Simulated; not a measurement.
# Forms of Ti₃W₂: one energy to predict

All numbers below come from DFT PBE, scalar-relativistic, plane waves, PAW. Settings: cutoff 420 eV, Γ-centred meshes spaced at most about 0.3 Å⁻¹, and about 0.25 Å⁻¹ or finer for metals (2π included), Gaussian smearing. No spin polarisation.

These are static total energies at zero pressure. Rows are sorted by volume; energies count from the lowest form computed. Coordination counts all near atoms (those within 1.25 times the shortest distance at each site; a plus sign parts nearer from farther groups; a slash parts the counts of unlike sites). The table shows 5 of 9 forms computed.

```csv
row,form,source,atoms,coordination,V (Å³/atom),gap on mesh (eV),ΔE (meV/atom)
1,R-3m,invented,5,"Ti 8+6, W 8+6",16.3,0,0
2,Fmmm,invented,5,"Ti 14/8+6, W 8+6",16.5,0,24
3,P6_3/mmc,invented,10,"Ti 12, W 12",16.7,0,239
4,R-3m,invented,5,"Ti 12, W 12",16.7,0,?
5,P-3m1,invented,5,"Ti 2+6/6+6, W 11",18.7,0,433
```

The cell of row 4:

```yaml
crystal:
  lattice:
    - [1.42133, 0.82060, 11.95537]
    - [-1.42133, 0.82060, 11.95537]
    - [0.00000, -1.64121, 11.95537]
  atoms:
    - { symbol: Ti, position: [0.80060, 0.80060, 0.80060] }
    - { symbol: Ti, position: [0.19940, 0.19940, 0.19940] }
    - { symbol: Ti, position: [0.00000, 0.00000, 0.00000] }
    - { symbol: W, position: [0.59998, 0.59998, 0.59998] }
    - { symbol: W, position: [0.40002, 0.40002, 0.40002] }
```

Task: Estimate the missing energy, and say where the row ranks.

Result: 232 meV/atom, which puts it above row 2 and below row 3. Counting all near atoms, row 4 has Ti 12, W 12 and the lowest form (row 1) has Ti 8+6, W 8+6.

An observed structure of this formula, if there is one, may be missing.

The k mesh leaves some 4 meV/atom of noise in the energy of each metallic cell. These runs have no spin–orbit coupling, which can matter for W. Cells relaxed within their symmetry can be saddle points. Some candidate types were left out of the draw beforehand, so a known form may be missing.

The forms with 8+6 surroundings lie lowest, and the twelve-coordinated row 4 sits 232 meV/atom above the best of them. This points to a bcc-like arrangement being favoured over close packing, as band filling would suggest. Mixing a group 4 with a group 6 metal brings the d band close to half filling, where a bcc lattice places a pseudogap between bonding and antibonding states; close-packed lattices lack so pronounced a dip. Packing density alone doesn't explain the order, since the close-packed forms are no denser than the bcc-like ones.

The 24 meV/atom between rows 1 and 2 probably reflects how Ti and W are distributed over similar sites, a much weaker effect than the change of lattice type. Rows 3 and 4 are too close for a firm ranking, which suggests that stacking matters little here. The preference for bcc agrees with the known Ti–W solid solution, but energies relative to the separate elements would be needed to tell whether any of these ordered forms resists unmixing.
